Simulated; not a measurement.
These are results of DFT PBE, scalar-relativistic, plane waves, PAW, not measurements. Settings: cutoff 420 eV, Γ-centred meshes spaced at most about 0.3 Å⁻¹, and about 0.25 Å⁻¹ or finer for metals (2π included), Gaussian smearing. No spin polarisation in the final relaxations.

Temperature and zero-point effects are left out. All come from trial cells, and lower structures may exist.

Question: Which of these relaxed structures of Ti2WN3 is the lowest in energy?
A.

```xyz
6
Lattice="4.9810 0.0000 0.0000 -2.4905 4.3137 0.0000 0.0000 0.0000 2.7674" Properties=species:S:1:pos:R:3 pbc="T T T"
Ti    2.4905    1.4379    1.3837
Ti    0.0000    2.8758    1.3837
W     0.0000    0.0000    1.3837
N     3.3469    0.0000    0.0000
N     0.8171    1.4152    0.0000
N    -1.6734    2.8985    0.0000
```

B.

```xyz
6
Lattice="2.4869 1.4358 2.7585 -2.4869 1.4358 2.7585 0.0000 -2.8716 2.7585" Properties=species:S:1:pos:R:3 pbc="T T T"
Ti    0.0000    0.0000    2.7676
Ti    0.0000    0.0000    5.5080
W     0.0000    0.0000    0.0000
N     1.6709    0.0000    4.1378
N    -0.8354   -1.4470    4.1378
N    -0.8354    1.4470    4.1378
```

Answer: B. It has Ti and W ordered on tungsten carbide sites, space group R32 (No. 155); the next, A, with Ti and W ordered on tungsten carbide sites, space group P-62m (No. 189), lies 18 meV/atom higher. Counting N atoms around Ti and W (those within 1.25 times the shortest such distance or 1.15 times the sum of covalent radii), the lowest and the next both have Ti 6, W 6.

Spin–orbit coupling, which can matter for W, is left out. Cells relaxed within their symmetry can be saddle points. Some types were kept out of the candidates beforehand, so the set may lack a known form.

Of two of the runs behind this (PBE cell relaxation; inputs of 6 atoms), the shorter took 4.5 min of wall time and the longer 5.2 min, on one thread of Intel Xeon at 2.5 GHz (Skylake/Cascade Lake). Launch command: `dft run input.yaml --threads 1 --pin off --max-ram 2560MiB --backend cpu --events-out ev --progress --plain --runs-dir out`. The hosts were shared with other jobs. The program was a development build.
